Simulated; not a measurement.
# Telling polymorphs of ZrO2 apart by 91Zr

The numbers come from a DFT calculation (r2SCAN, plane waves and PAW, scalar-relativistic, 500 eV cutoff). Q(91Zr) = -176.0 mb, I = 5/2. The cells come from the COD and the Materials Project (computed, not necessarily observed phases), with the atoms relaxed (PBE, cell held). Spin–orbit coupling is left out.

Task: A calculated 91Zr parameter set reads: |C_Q| = 19.1 MHz, η = 0.82. Which structure does it belong to?
A. P2_1/c, 12 atoms in the cell run; Zr site: 7 O at 2.05–2.26 Å
B. Pca2_1, 12 atoms in the cell run; Zr site: 7 O at 2.04–2.26 Å
C. Fm-3m, 3 atoms in the cell run; Zr site: 8 O at 2.20 Å

Result: B. ZrO2 in Pca2_1 gives |C_Q| = 19.1 MHz, η = 0.82; there Zr has 7 O at 2.04–2.26 Å. ZrO2 in Fm-3m gives no gradient; there Zr has 8 O at 2.20 Å. ZrO2 in P2_1/c gives |C_Q| = 23.3 MHz, η = 0.08; there Zr has 7 O at 2.05–2.26 Å.

Time and hardware: 3 timed runs behind this (inputs of 3 to 12 atoms) took 4.2 to 67 s of wall time each, on 1 to 4 threads of various AMD EPYC, Arm Neoverse and Intel Xeon processors. The hosts were shared, so the times are rough. The program was a development build.
